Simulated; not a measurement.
## RbH (rocksalt): G0W0 against its settings

RbH built on the rocksalt prototype, relaxed with r2SCAN; one-shot G0W0 without spin-orbit coupling. (Simulation; spin polarisation is off.)

```xyz
2
Lattice="0.0000 3.0021 3.0021 3.0021 0.0000 3.0021 3.0021 3.0021 0.0000" Properties=species:S:1:pos:R:3 pbc="T T T"
Rb    0.0000    0.0000    0.0000
H     3.0021    3.0021    3.0021
```

Gaps are read over the mesh points alone. G0W0 values are finite-basis, finite-mesh values.
```tsv
start	potentials	frequency model	mesh	empty bands	screening cutoff (eV)	Kohn-Sham gap (eV)	G0W0 gap (eV)
r2SCAN	PAW	contour deformation	6×6×6	122	100	3.32	5.32
r2SCAN	PAW	contour deformation	6×6×6	296	180	3.32	5.41
r2SCAN	PAW	contour deformation	6×6×6	575	260	3.32	5.43
HSE06	PAW	contour deformation	6×6×6	296	180	3.91	5.72
PBE	PAW	contour deformation	6×6×6	296	180	2.91	5.07
PBE0	PAW	contour deformation	6×6×6	296	180	4.63	5.99
r2SCAN	PAW	Godby-Needs pole	6×6×6	296	180	3.32	5.56
r2SCAN	PAW	contour deformation	8×8×8	87	80	3.32	5.28
r2SCAN	norm-conserving	contour deformation	6×6×6	296	180	3.32	5.41
```

Over the mesh points the r2SCAN gap of 3.32 eV becomes a quasiparticle gap of 5.43 eV (direct at L), a change of +2.11 eV. Renormalisation factors Z lie between 0.74 and 0.84.

Raising bands and cutoff together moves the gap by +0.09 eV (100 to 180 eV), then +0.02 eV (180 to 260 eV); the last step is small, which bounds nothing strictly. Starting from HSE06 (3.91 eV against r2SCAN's 3.32 eV) gives 5.72 eV, +0.31 eV from G0W0@r2SCAN at the same screening cutoff. Starting from PBE (2.91 eV against r2SCAN's 3.32 eV) gives 5.07 eV, -0.34 eV from G0W0@r2SCAN at the same screening cutoff. Starting from PBE0 (4.63 eV against r2SCAN's 3.32 eV) gives 5.99 eV, +0.58 eV from G0W0@r2SCAN at the same screening cutoff. The Godby-Needs plasmon pole differs from contour deformation by +0.15 eV. Norm-conserving potentials (wave cutoff 1180 eV against 500 eV) shift the quasiparticle gap by 0.00 eV and the r2SCAN gap by 0.00 eV. r2SCAN runs take a wave cutoff of 500 eV.

Timing: 9 timed runs behind this (inputs of 2 atoms) took 59 s to 4.1 min of wall time each (median 80 s), on one NVIDIA H100 GPU, with 2 threads of AMD EPYC 7R13 (Zen 3). The hosts were shared with other jobs. The program was a development build.
